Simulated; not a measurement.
# W, omega (AlB2-type): geometry optimisation

Computed with DFT, PBEsol, plane waves (420 eV) with PAW, scalar-relativistic. (PAW data from PBE, frozen cores regenerated.)

k-point mesh 8×8×11, Fermi-Dirac smearing 0.1 eV, no spin polarisation. Cell and atoms relax.

Starting structure:

```yaml
crystal:
  lattice:
    - [4.4740055658, 0.0, 0.0]
    - [-2.2370027829, 3.8746024767, 0.0]
    - [0.0, 0.0, 2.7425654118]
  atoms:
    - { symbol: W, position: [0.0, 0.0, 0.0] }
    - { symbol: W, position: [0.3333333333, 0.6666666667, 0.5] }
    - { symbol: W, position: [0.6666666667, 0.3333333333, 0.5] }
hamiltonian:
  xc: pbesol
  pseudopotentials:
    kind: paw
    paw:
      W: "pseudopotentials/W.paw"
basis:
  ecutwfc: 420
  fft_grid_basis: typed
kpoints:
  mp_grid: { grid: [8, 8, 11], shift: [0, 0, 0] }
magnetization:
  spin_polarized: false
scf:
  occupations: { method: fermi_dirac, width: 0.1 }
relax:
  max_steps: 60
  f_tol: 0.01
  cell: {}
output:
  write_density: true
  write_potential: true
  elf: true
  volumetric_format: npy
```

**Question.** What cell does the relaxation end in?

**Answer.** P6/mmm with a = 4.642 Å, c = 2.583 Å (c/a = 0.557); 16.07 Å³ per atom against 15.85 at the start (1.4 %).

**Question.** How much energy does the relaxation gain?

**Answer.** 138.2 meV per atom.

Path of the relaxation (the plane waves are chosen anew near the end, which can shift the energy a little):

```tsv
step	E − E(final) (meV/atom)	V (Å³/atom)	P (GPa)	max force (eV/Å)
0	138.23	15.847	4.53	0.000
1	3.37	16.216	-2.85	0.000
2	0.14	16.070	-0.09	0.000
3	0.13	16.067	-0.02	0.000
4	0.00	16.067	-0.02	0.000
```

The PBEsol relaxation behind this (3 atoms in its input) took 12 s (wall time) on 2 threads of Intel Xeon Platinum 8488C (Sapphire Rapids). The host was shared with other jobs. The program was a development build.
